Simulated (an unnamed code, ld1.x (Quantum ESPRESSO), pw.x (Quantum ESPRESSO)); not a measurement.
What a changed setting does to a pw.x run (bcc Al)

Potential: PAW, ld1.x (Quantum ESPRESSO) 7.5, PBE; core [Ne], reference 3s2 3p1; waves: 3s (bound): rcut 1.45, rcutus 1.90 bohr; 3s channel at 0.55 Ry: rcut 1.45, rcutus 1.90 bohr; 3p (bound): rcut 1.40, rcutus 2.30 bohr; 3p channel at 0.3 Ry: rcut 1.40, rcutus 2.30 bohr; 3d channel at 0.15 Ry: rcut 1.80, rcutus 2.15 bohr; local part: all-electron potential smoothed inside 1.55 bohr (lloc = -1); core correction: Bessel-smoothed model core, default radius (core density twice the valence density); augmentation: PSQ, inside the norm-conserving radii.

The reference run (k-mesh 14³, cutoffs 40/320 Ry, Fermi–Dirac 0.01 Ry, mixing_beta 0.4, conv_thr 1e-9, no spin) gives 0.16 GPa at 16.945 Å³/atom, where all-electron LAPW gives 0.07 GPa. This run, with its own iteration cap, changes k-mesh points per axis to 1, a wrong or extreme entry chosen on purpose.

```
&control
  calculation='scf', prefix='x', pseudo_dir='./', outdir='./tmp', tstress=.true., disk_io='none'
/
&system
  ibrav=0, nat=1, ntyp=1, ecutwfc=40, ecutrho=320, nbnd=8,
  occupations='smearing', smearing='fd', degauss=0.01
/
&electrons
  conv_thr=1e-09, mixing_beta=0.4, electron_maxstep=70
/
ATOMIC_SPECIES
Al 1.0 Al.UPF
CELL_PARAMETERS angstrom
  -1.61805716 1.61805716 1.61805716
  1.61805716 -1.61805716 1.61805716
  1.61805716 1.61805716 -1.61805716
ATOMIC_POSITIONS crystal
Al 0.0000 0.0000 0.0000
K_POINTS automatic
1 1 1 0 0 0
```

```bash
pw.x < Al.scf.in > Al.scf.out
```

How does the run end?

It converges in 6 iterations; the free energy moves by +3.79 eV/atom and the pressure by +4.04 GPa. The result is not a property of the crystal.

```
Message from routine setup:
     using ibrav=0 with symmetry is DISCOURAGED, use correct ibrav instead
     lattice parameter (alat)  =       5.2961  a.u.
     unit-cell volume          =     114.3505 (a.u.)^3
     number of electrons       =         3.00
     number of Kohn-Sham states=            8
     kinetic-energy cutoff     =      40.0000  Ry
     charge density cutoff     =     320.0000  Ry
     scf convergence threshold =      1.0E-09
     Exchange-correlation= SLA  PW   PBX  PBC
     number of k points=     1  Fermi-Dirac smearing, width (Ry)=  0.0100
     iteration #  1     ecut=    40.00 Ry     beta= 0.40
     total energy              =     -39.21596468 Ry
     estimated scf accuracy    <       0.01181083 Ry
     iteration #  2     ecut=    40.00 Ry     beta= 0.40
     total energy              =     -39.21799688 Ry
     estimated scf accuracy    <       0.00444068 Ry
     iteration #  3     ecut=    40.00 Ry     beta= 0.40
     total energy              =     -39.21813253 Ry
     estimated scf accuracy    <       0.00000808 Ry
     iteration #  4     ecut=    40.00 Ry     beta= 0.40
     total energy              =     -39.21814555 Ry
     estimated scf accuracy    <       0.00000069 Ry
     iteration #  5     ecut=    40.00 Ry     beta= 0.40
     total energy              =     -39.21814559 Ry
     estimated scf accuracy    <          2.3E-09 Ry
     iteration #  6     ecut=    40.00 Ry     beta= 0.40
     the Fermi energy is    20.4579 ev
!    total energy              =     -39.21814561 Ry
     estimated scf accuracy    <          6.6E-10 Ry
     smearing contrib. (-TS)   =      -0.02703869 Ry
     The total energy is F=E-TS. E is the sum of the following terms:
     one-electron contribution =       3.34884894 Ry
     hartree contribution      =       0.02330321 Ry
     xc contribution           =      -7.00115659 Ry
     ewald contribution        =      -5.35586600 Ry
     one-center paw contrib.   =     -30.20623648 Ry
     convergence has been achieved in   6 iterations
          total   stress  (Ry/bohr**3)                   (kbar)     P=       42.05
     Message from routine punch:
     Nothing written, as per user request (disk_io='none')
```

The run took about 2.1 s on one core of a shared host (Neoverse-V1, 32 threads, 247 GiB, load 21).
